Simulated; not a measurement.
All numbers below come from DFT PBE, scalar-relativistic, plane waves, PAW, and for the lanthanide a 4f-in-core norm-conserving potential. All cells share a 630 eV cutoff and Γ-centred k meshes spaced about 0.3 Å⁻¹ or finer (0.25 for metals, 2π included). No spin polarisation.

These are static total energies at zero pressure.

Compare these two cells of DyAgH2, each relaxed at this level.

1.

```cif
data_structure
_symmetry_space_group_name_H-M 'Pmma'
_symmetry_Int_Tables_number 51
_cell_length_a 4.9363
_cell_length_b 3.5659
_cell_length_c 5.8167
_cell_angle_alpha 90.000
_cell_angle_beta 90.000
_cell_angle_gamma 90.000
_cell_volume 102.39
loop_
_atom_site_label
_atom_site_type_symbol
_atom_site_symmetry_multiplicity
_atom_site_Wyckoff_symbol
_atom_site_fract_x
_atom_site_fract_y
_atom_site_fract_z
_atom_site_occupancy
Dy1 Dy 2 f 0.25000 0.50000 0.80484 1
Ag1 Ag 2 e 0.25000 0.00000 0.38401 1
H1 H 2 a 0.50000 0.00000 0.00000 1
H2 H 2 f 0.25000 0.50000 0.18213 1
```

2.

```cif
data_structure
_symmetry_space_group_name_H-M 'I4_1/amd:1'
_symmetry_Int_Tables_number 141
_cell_length_a 4.3424
_cell_length_b 4.3424
_cell_length_c 11.0831
_cell_angle_alpha 90.000
_cell_angle_beta 90.000
_cell_angle_gamma 90.000
_cell_volume 208.99
loop_
_atom_site_label
_atom_site_type_symbol
_atom_site_symmetry_multiplicity
_atom_site_Wyckoff_symbol
_atom_site_fract_x
_atom_site_fract_y
_atom_site_fract_z
_atom_site_occupancy
Dy1 Dy 4 a 0.00000 0.00000 0.00000 1
Ag1 Ag 4 b 0.50000 0.50000 0.00000 1
H1 H 8 e 0.00000 0.00000 0.20032 1
```

**Question.** Which would you expect to be lower, and how large is the difference?

**Answer.** Cell 2 is lower, by 48 meV/atom. Cell 1 has space group Pmma (No. 51), 12.8 Å³/atom and no gap on its mesh; cell 2 has space group I4_1/amd (No. 141), 13.1 Å³/atom and no gap. Counting H atoms around Ag and Dy (those within 1.25 times the shortest such distance or 1.15 times the sum of covalent radii, 1.27 where that leaves under three; a plus sign parts nearer from farther groups), cell 1 has Dy 1+6, Ag 2+2 and cell 2 has Dy 6, Ag 4. In cell 1, around Dy lie 1 H at 2.19 Å, 6 H at 2.45–2.47 Å, 2 Ag at 3.03 Å and 4 Ag at 3.24 Å; Ag is surrounded by 2 H at 2.13 Å, 2 H at 2.55 Å, 2 Ag at 2.81 Å, 2 Dy at 3.03 Å and 4 Dy at 3.24 Å; around H on a site of symmetry 2/m lie 6 H at 2.41–2.47 Å, 4 Dy at 2.45 Å and 2 Ag at 2.55 Å; 1 more site not described. In cell 2, Dy is surrounded by 6 H at 2.22–2.24 Å, 4 Ag at 3.07 Å, 4 Ag at 3.52 Å and 4 Dy at 3.52 Å; around Ag lie 4 H at 2.24 Å, 4 Dy at 3.07 Å, 2 H at 3.32 Å, 4 Ag at 3.52 Å and 4 Dy at 3.52 Å; around H lie 3 Dy at 2.22–2.24 Å and 2 Ag at 2.24 Å. Both come from trial cells of a structure search.

With hydrogen, zero-point motion can shift such differences by 10 meV/atom or more. With atoms moved at random, cell 1 and cell 2 came back.

The lanthanide is trivalent by construction, without f bands, f moments or other valences.

Wall-clock times, where recorded: PBE cell relaxation (2 runs, 8 atoms), 2.8 to 3.2 min each on one thread; PBE phonon run, 8.3 min on 3 threads. They ran on Arm Neoverse V2. Launch command of the longest: `dft run input.yaml --threads 3 --pin off --max-ram 8448MiB --backend cpu --events-out ev --progress --plain --runs-dir out`. Each time covers all that its run computed. The hosts were shared, and the program was a development build.
